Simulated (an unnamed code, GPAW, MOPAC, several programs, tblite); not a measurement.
Many methods on one cell: InSe (GaSe-type monolayer)

A free-standing GaSe-type monolayer of InSe, relaxed with r2SCAN in the unnamed code, was computed with several methods. In-plane lattice: a = 4.037 Å, b = 4.037 Å, γ = 120.0°; thickness between the outer nuclei 5.32 Å. In is surrounded by 3 Se at 2.65 Å and 1 In at 2.80 Å; Se is surrounded by 3 In at 2.65 Å. Values at 0 K without nuclear motion; spin polarisation is off, and the phase may be a hypothetical one.

```
In Se
1.0
     4.03722    0.00000    0.00000
    -2.01861    3.49634    0.00000
     0.00000    0.00000   33.76518
In Se
2 2
Direct
  0.33333 0.66667 0.36719
  0.33333 0.66667 0.28437
  0.66667 0.33333 0.40457
  0.66667 0.33333 0.24699
```
The sheet repeats along a and b alone.

Gaps and times are for a single point on this cell. Times are rough, from shared hosts (Arm Neoverse V2), and each method has its own mesh and cell size. PM6 (MOPAC), PM7 (MOPAC), GFN2-xTB (tblite) treat a cluster of cells at its zone centre, which samples few k points: where these miss a band edge, the gap comes out too large for that reason alone. Gaps from k meshes are read at a limited set of points (mesh, symmetry points, PBE's band edges), so each method's own least gap may be somewhat smaller. xTB and the PM methods were fitted mostly to molecules, and can miss a solid's gap by electronvolts. Minimal bases can be far off for gaps. GLLB-SC's gap includes the derivative discontinuity. d marks a direct gap, i an indirect one (no mark: not told apart).

| method | kind | gap (eV) | atoms computed | processor time |
| --- | --- | --- | --- | --- |
| PM7 (MOPAC) | semi-empirical | 6.26 | 36 | – |
| PM6 (MOPAC) | semi-empirical | 6.00 | 36 | – |
| GFN2-xTB (tblite) | tight binding | 1.71 | 36 | – |
| PBE/single zeta (GPAW) | small basis | 1.21 i | 4 | – |
| light PBE (260 eV and a coarse mesh) | light plane-wave | 1.50 i | 4 | 7.4 s |
| PBE | semilocal | 1.52 i | 4 | 32 s |
| r2SCAN | semilocal | 1.94 i | 4 | 78 s |
| GLLB-SC (GPAW) | model potential | 2.63 | 4 | – |

Against r2SCAN (1.94 eV) and with closed or daggered gaps left aside, the nearest gap at the points sampled is that of GFN2-xTB (tblite) (-0.23 eV) and the farthest that of PM7 (MOPAC) (+4.32 eV). r2SCAN is only a yardstick of convenience: semilocal gaps usually lie below measured ones, which GLLB-SC and hybrids aim to mend.

Runs without a result: GFN1-xTB (tblite) (single point).

Spin-orbit coupling is left out, which matters wherever the heavy atoms make up the band edges.
